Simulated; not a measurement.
Level: r2SCAN, no spin polarisation; 500 eV; 5×5×5 Γ-centred mesh; methfessel-paxton occupations (width 0.0942 eV); the program, fixed geometry.

Computed maps in the lattice plane spanned by a (left to right, 5.80 Å, 18 points from zero) and b (bottom to top, 5.78 Å, 18 points from zero), 90° apart, at height 0.488 along c. The fields are smooth PAW ones with compensation charges, not the true ones near nuclei.

Valence density. Digits on a logarithmic scale: 0 up to 0.03 e/Å³, each further digit a factor of 1.6, 9 from 1.3 e/Å³ up:
```
111001244432111222
321112467753222333
432114799985333454
543224899996334566
653224899996445677
654224699985456777
654323467754456777
554433334433456666
555554322222345555
667665323444333445
777765445676433346
788765458999642346
777764469999742345
666654469999842235
455543358999631124
334332235776420012
222211123443210011
111100122221100011
```

ELF. Ten even steps from '0' (0.01) to '9' (0.82):
```
000000023210000100
100001588862002332
310003899994014665
641004996896016787
763003996895027998
763001799992038998
642000278840026998
422110012200014776
345531000000001333
578973000120000123
899984005886100136
899994028999710168
899983059879930168
888872069879930047
677751049999720014
245530026887400001
011110001232000000
000000000000000000
```

Problem. The cell is ScSeF. Which atoms lie within 0.2 Å of this plane, and where (fractions of a and b)?

Solution. F at (0.46, 0.75), F at (0.54, 0.25). The whole cell:
```
Sc F Se
1.0
     5.79793    0.00000    0.00000
     0.00000    5.77548    0.00000
    -0.99220    0.00000    5.80463
Sc F Se
4 4 4
Direct
  0.30785 0.02654 0.21255
  0.69215 0.52654 0.28745
  0.69215 0.97346 0.78745
  0.30785 0.47346 0.71255
  0.45597 0.75310 0.48786
  0.54403 0.25310 0.01214
  0.54403 0.24690 0.51214
  0.45597 0.74690 0.98786
  0.05622 0.32448 0.34253
  0.94378 0.82448 0.15747
  0.94378 0.67552 0.65747
  0.05622 0.17552 0.84253
```

Origin: a known structure type with other elements, at an estimated volume, so it need not be a known compound. Caveats: atoms or cell far from equilibrium.

The run behind this (12 atoms in its input) took 4.8 min on one thread (processor not recorded). The program was a development build.
